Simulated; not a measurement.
## YVO₄ — O-17 NMR of the central transition

Cell: an entry of the Crystallography Open Database (COD) whose atoms were relaxed with PBE, the cell held.

Space group I4_1/amd:1 (No. 141); a = 7.1000, c = 6.2700 Å.

| site | Wyckoff | site symmetry | x | y | z |
| --- | --- | --- | --- | --- | --- |
| Y | 4a | -4m2 | 0.0000 | 0.0000 | 0.0000 |
| V | 4b | -4m2 | 0.0000 | 0.0000 | 0.5000 |
| O | 16h | .m. | 0.0000 | 0.1855 | 0.3258 |

One atom of each set is listed; the run and its k-mesh use a cell of 12 atoms with edges of 5.92, 5.92, 5.92 Å.

Method: Kohn–Sham DFT, r2SCAN, plane waves and PAW, scalar-relativistic, 500 eV cutoff, Γ-centred 5×5×5 k-points, Fermi–Dirac smearing 0.02 eV.

O-17 has I = 5/2 and Q = -25.58 mb (Pyykkö 2018); at 11.7 T its Larmor frequency is ν₀ = 67.6 MHz. Only the quadrupole interaction is simulated: positions count from each site's isotropic chemical shift, and J coupling is left out, as are shift anisotropy and dipolar coupling, which fast spinning averages.

(1) Simulate the second-order pattern (fast magic-angle spinning, Gaussian broadening 0.009 kHz) of site O (1 V at 1.71 Å; also 2 Y at 2.28–2.43 Å).

## Answers

(1) The calculation gives C_Q = -1.22 MHz and η = 0.73, so ν_Q = 0.183 MHz and the centre of gravity lies at -2.31 ppm (-0.156 kHz).

```
offset (kHz)  height
     -0.3820       0
     -0.3717       0
     -0.3614       4
     -0.3511       8
     -0.3408       8
     -0.3305       8
     -0.3202      13
     -0.3099      20
     -0.2996      21
     -0.2893      22
     -0.2790      23
     -0.2687      24
     -0.2584      25
     -0.2481      26
     -0.2378      28
     -0.2275      30
     -0.2172      33
     -0.2069      39
     -0.1966      80
     -0.1863     100
     -0.1760      78
     -0.1657      72
     -0.1554      74
     -0.1451      88
     -0.1348      78
     -0.1245      62
     -0.1142      54
     -0.1039      49
     -0.0936      45
     -0.0833      42
     -0.0730      39
     -0.0627      37
     -0.0524      35
     -0.0420      34
     -0.0317      32
     -0.0214      31
     -0.0111      28
     -0.0008       9
      0.0095       0
      0.0198       0
```

At O V_zz points along its bond to V (within 11°).

The largest force is 0.4 eV/Å, so the atoms aren't at the calculated equilibrium and relaxing them would move these values. The database positions were far from equilibrium, so the relaxed structure may not be the compound's real one.

Time and hardware: the run behind this (12 atoms in its input) took 44 s of wall time on one thread of Intel Xeon Platinum 8175M (Skylake/Cascade Lake), with a peak memory of 0.99 GiB. Launch command: `dft run input.yaml --threads 1 --pin off --max-ram 2560MiB --backend cpu --events-out ev --progress --plain --runs-dir out`. The host was shared, so the time is rough. The program was a development build.
